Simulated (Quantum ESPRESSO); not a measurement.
NiO2, 3 atoms in the cell. The structure is trigonal, space group R-3m (No. 166). Conventional cell: a = 2.762 Å, b = 2.762 Å, c = 12.527 Å, α = 90.00°, β = 90.00°, γ = 120.00°. Ni (site symmetry -3m) has 6 O at 1.89 Å as nearest neighbours. O (site symmetry 3m) is surrounded by 3 Ni at 1.89 Å. The cell was built by a generator and needn't be a form met in nature.

```yaml
Program: Quantum ESPRESSO 7.5
Task: single point
Functional: RPBE
Potentials_or_basis: PseudoDojo 0.4.1 SR PBE standard
Cutoff: 1333 eV
Density_cutoff: 5333 eV
k_mesh: 8 × 8 × 8
Occupations: gaussian, width 0.05 eV
Spin: collinear spin, ferromagnetic start
Starting_moments: "[4.0, 0.0, 0.0] μB"
Hubbard_terms: Ni d U = 5 eV
Hubbard_projectors: ortho-atomic
Double: 0
Start_of_the_occupations: atomic
Moments_locked: none
Magnetic_state_asked_for: free
Formal_shell_electrons: 1 d6
SCF_threshold: 1.2e-07 Ry
Most_SCF_iterations: 100
Mixing_ndim: 20
Mixing_beta: 0.7
```

Potentials or basis: PseudoDojo 0.4.1 SR PBE standard.

Launch:

```sh
$ OMP_NUM_THREADS=1 mpirun -n 2 pw.x -nk 2 -in pw.in > pw.out
```

Hardware: 2 MPI ranks on Arm Neoverse V1, with other jobs on the host.

Question: Estimate the wall time of this run.

Answer: Wall time 5.2 min on 2 MPI ranks on Arm Neoverse V1, on a shared host, peak memory 0.42 GiB a rank. Counts: scf iterations 17, k pools 2, bands 25, k points 65, g dense 24505.
